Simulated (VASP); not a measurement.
Runs of VASP 6.6.1 on Ni5C2. The cell holds a slab with vacuum, 7 atoms: a = 2.492 Å, b = 2.492 Å, c = 23.086 Å, α = 90.00°, β = 90.00°, γ = 120.00°. The cell was built by a generator and needn't be a form met in nature.

```tsv
level	potentials or basis	gap on the mesh (eV)	moment (μB)	largest force (eV/Å)
LDA	VASP PAW LDA potentials, release 64 (Ni, C)	none	2.64	0.93
PBE	VASP PAW PBE potentials, release 64 (Ni, C)	none	2.96	1.03
PBE+D4	VASP PAW PBE potentials, release 64 (Ni, C)	none	2.96	1.10
PBE+TS	VASP PAW PBE potentials, release 64 (Ni, C)	none	2.96	(a)
PBE+D3(BJ)	VASP PAW PBE potentials, release 64 (Ni, C)	none	2.96	1.10
```

Alike in all rows: task single point; spin collinear, ferromagnetic start; cell as given; k mesh 12 × 12 × 1; cutoff (eV) 520; smearing fermi-dirac 0.05 eV.

Question: Estimate the missing entries.

Answer: (a) 1.32.

Caveats: atom-pairwise D2, TS and ULG terms overbind metals (some runs).

A gap of «none» marks a metal or a gap under the smearing width.

Time and hardware: 5 timed runs behind this (inputs of 7 atoms) took 9.9 to 11 min of wall time each (median 10 min), on one MPI rank of Intel Xeon Platinum 8488C (Sapphire Rapids). The hosts were shared, so the times are rough.
